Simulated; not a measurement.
**Li started on a Sr site in cubic perovskite SrZrO3, 40 atoms, charge −1**

All numbers come from an electronic-structure code (PAW, plane waves, no spin–orbit coupling) at the single k point (¼, ¼, ¼) without its symmetry partners. The atoms were relaxed with PBEsol in a fixed cell; other functionals are single points on those atoms unless said otherwise. The valence top and gap of the host come from its small cell on a dense mesh, with the band extrema sought between the mesh points, lined up by the mean potential, PBEsol gap 3.31 eV, HSE06 (atoms relaxed with HSE06) gap 4.90 eV. The charge correction uses an assumed dielectric constant of 30.

Relaxed structure:

```cif
data_structure
_symmetry_space_group_name_H-M 'P 1'
_symmetry_Int_Tables_number 1
_cell_length_a 8.2600
_cell_length_b 8.2600
_cell_length_c 8.2600
_cell_angle_alpha 90.000
_cell_angle_beta 90.000
_cell_angle_gamma 90.000
_cell_volume 563.56
loop_
_atom_site_label
_atom_site_type_symbol
_atom_site_fract_x
_atom_site_fract_y
_atom_site_fract_z
_atom_site_occupancy
Sr1 Sr 0.00335 0.00907 0.02068 1
Sr2 Sr 0.00398 0.00787 0.50719 1
Sr3 Sr 0.00069 0.52369 0.01567 1
Sr4 Sr 0.99690 0.51748 0.51993 1
Sr5 Sr 0.49657 0.98916 0.98087 1
Sr6 Sr 0.50078 0.97665 0.48984 1
Sr7 Sr 0.49960 0.48060 0.98705 1
Li1 Li 0.53921 0.37493 0.49892 1
Zr1 Zr 0.25070 0.25615 0.25298 1
Zr2 Zr 0.25049 0.25246 0.74699 1
Zr3 Zr 0.25285 0.74893 0.25133 1
Zr4 Zr 0.25153 0.74967 0.75010 1
Zr5 Zr 0.75126 0.25358 0.24840 1
Zr6 Zr 0.75154 0.24967 0.75177 1
Zr7 Zr 0.74740 0.74869 0.25115 1
Zr8 Zr 0.74809 0.74978 0.75153 1
O1 O 0.29355 0.22164 0.99803 1
O2 O 0.19519 0.27826 0.49901 1
O3 O 0.21216 0.78920 0.99988 1
O4 O 0.27346 0.73638 0.49983 1
O5 O 0.70035 0.22062 0.99926 1
O6 O 0.78217 0.28974 0.49991 1
O7 O 0.78957 0.78933 0.00108 1
O8 O 0.72593 0.73127 0.50085 1
O9 O 0.99858 0.27700 0.20018 1
O10 O 0.99831 0.20220 0.77891 1
O11 O 0.00023 0.71172 0.27733 1
O12 O 0.99972 0.77947 0.71315 1
O13 O 0.49923 0.23186 0.30666 1
O14 O 0.49938 0.29417 0.71326 1
O15 O 0.50029 0.80027 0.22271 1
O16 O 0.49971 0.72861 0.80365 1
O17 O 0.21270 0.00504 0.27567 1
O18 O 0.29060 0.00270 0.71839 1
O19 O 0.27380 0.50306 0.20040 1
O20 O 0.20761 0.50166 0.78336 1
O21 O 0.78825 0.00509 0.28024 1
O22 O 0.70782 0.00213 0.71889 1
O23 O 0.72472 0.50288 0.20193 1
O24 O 0.79004 0.50120 0.78654 1
```

Chemical potentials μ are those of reference phases of the elements at zero temperature by the same functional (the usual solids, diamond for C, grey Sn, and the molecules H2, N2, O2, F2, Cl2, Br2 and S8).

| functional | E(defect) − E(host) − Σ nμ + q·E_VBM (eV) | monopole (eV) | alignment (eV) | formation energy at E_F = VBM (eV) | moment (μB) | wall time, shared host |
| --- | --- | --- | --- | --- | --- | --- |
| PBEsol | 1.91 | 0.08 | 0.54 | 2.53 | 0 (no spin) | 11 s on NVIDIA GB300 (relaxation) |

Estimate the formation energy and moment that HSE06 (atoms relaxed with HSE06) gives on these atoms.

3.68 eV at E_F = VBM (3.06 eV before the monopole term 0.08 eV and the alignment 0.54 eV), moment 0 (no spin).

How does the monopole term follow by hand for this cubic cell?

q²·α·e²/(4πε₀)/(2εL) with the Madelung constant α = 2.837 and e²/4πε₀ = 14.40 eV·Å: 1 × 2.837 × 14.40 / (2 × 30 × 8.260) = 0.08 eV.

All elements are taken at their own reference at once; growth conditions shift these energies, within the limits that competing phases set.

The ideal cubic host may itself distort, and that gain is in these energies.

One k point and a cell of this size can leave errors of several tenths of an eV in such numbers.
